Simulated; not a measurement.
A run on HfGe3O8 on the sites of tetragonal HfO2 (relaxed group Pmm2) (it has left that coordination) left the output below. The cell was relaxed beforehand with r2SCAN.

The cell:
```
CELL_PARAMETERS angstrom
3.55873 0.00000 0.00000
0.00000 6.17504 0.00000
0.00000 0.00000 5.69530
ATOMIC_POSITIONS crystal
Ge 0.50000 0.25177 0.54141
Hf 0.00000 0.00000 0.97773
O 0.50000 0.00000 0.36405
O 0.00000 0.27643 0.13632
O 0.00000 0.25291 0.65915
O 0.50000 0.00000 0.81268
Ge 0.50000 0.74823 0.54141
Ge 0.00000 0.50000 0.95017
O 0.50000 0.50000 0.38497
O 0.00000 0.72357 0.13632
O 0.00000 0.74709 0.65915
O 0.50000 0.50000 0.83663
```

Main lines of the log:
```
scf.n_extra_bands = 7 over 58 filled bands (N_el = 116.0): the run solves 65 bands
Pseudopotential: Ge, paw, valence charge 14, recommended cutoff 420 eV (normal)
Pseudopotential: Hf, paw, valence charge 26, recommended cutoff 420 eV (normal)
Pseudopotential: O, paw, valence charge 6, recommended cutoff 420 eV (normal)
Functional definition: PBE
Crystal: 12 atoms, lattice volume = 125.156 Å³
Basis set: ecut = 420 eV, 2441 PW (Γ)
Symmetry: 4 space group operations
Space group: Pmm2 (ITA 25)
k-points: 45 of 128 (time reversal used)
preconditioner: auto → Resta (q_TF=auto, 2.694 Å⁻¹)  ε∞=4.6  [insulator: Δε(μ)=1.941 eV  σ=0.020 eV  ℏωp=35.4 eV]
SCF 1 converged in 9 iterations: F = -33148.107547 eV  dr2 = 4.13e-8
SCF converged after 9 iterations
Free energy (F): -33148.107547 eV
Fermi energy:    11.263447 eV
--- Per-component energies (eV) ---
  E_band       = -394.103329
  E_kinetic    = 2170.197257
  E_local      = -15257.890004
  E_nonlocal   = 417.631592
  E_hartree    = 6662.431046
  E_xc         = -1115.533021
  E_vxc        = -1212.737435
  E_paw        = -14273.744869
  E_vpaw       = 163.817035
  E_ewald      = -11751.220330
--- Forces (eV/Å), atoms counted from 1 ---
  atom   1  Ge      0.00000    -0.04427      0.08941
  atom   2  Hf      0.00000      0.00000    -0.02688
  atom   3  O       0.00000      0.00000    -0.45121
  atom   4  O       0.00000    -0.18415      0.46375
  atom   5  O       0.00000    -0.04448      0.15241
  atom   6  O       0.00000      0.00000      0.00919
  atom   7  Ge      0.00000      0.04427      0.08941
  atom   8  Ge      0.00000      0.00000    -0.27597
  atom   9  O       0.00000      0.00000    -0.55159
  atom  10  O       0.00000      0.18415      0.46375
  atom  11  O       0.00000      0.04448      0.15241
  atom  12  O       0.00000      0.00000    -0.11466
--- Stress (GPa, compression-positive) ---
        8.716607       0.000000       0.000000
        0.000000       9.408943       0.000000
        0.000000       0.000000       7.758074
  P = ⅓ Tr σ = 8.6279 GPa (86.279 kbar)
--- Band table (eV; the first three rows and the last of 45) ---
  k-point 0: bands = […, 8.9371, 9.2201, 9.6033, 9.7163, 10.0289, 10.1095, 12.2008, 13.6158, 14.1903, 16.2862, …]
  k-point 1: bands = […, 8.9011, 9.2024, 9.5149, 9.5179, 9.7098, 10.1536, 12.7812, 13.7908, 14.3232, 16.3544, …]
  k-point 2: bands = […, 8.8653, 9.1629, 9.1764, 9.4162, 9.7076, 10.1984, 13.2329, 14.0407, 14.4558, 16.0714, …]
  k-point 44: bands = […, 8.9162, 8.9575, 9.5278, 9.7548, 10.0084, 10.1916, 16.0705, 16.1227, 16.2138, 16.3847, …]
```

Task: Which of these blocks stood in the input: relax, gw, phonons, dielectric, magnetization (spin_orbit)?

Result: None of them. A single point prints forces and stress when the output block asks for them.

Task: Which k mesh was typed?

Result: 8×4×4, Γ-centred. This is one of several that fit.

Task: How were the bands filled?

Result: With smearing of width σ = 0.02 eV (Fermi-Dirac in this run).

Wall time 8.3 s on 1 × NVIDIA H100 80GB HBM3 with 2 threads of AMD EPYC 7R13 Processor (Zen 3) (shared host), load about 0.7 per core; peak host memory 1.2 GiB.

Note: simulated data, non-magnetic, for a generated structure that need not be the stable one.

Spin-orbit coupling is left out, which matters wherever the heavy atoms make up the band edges.
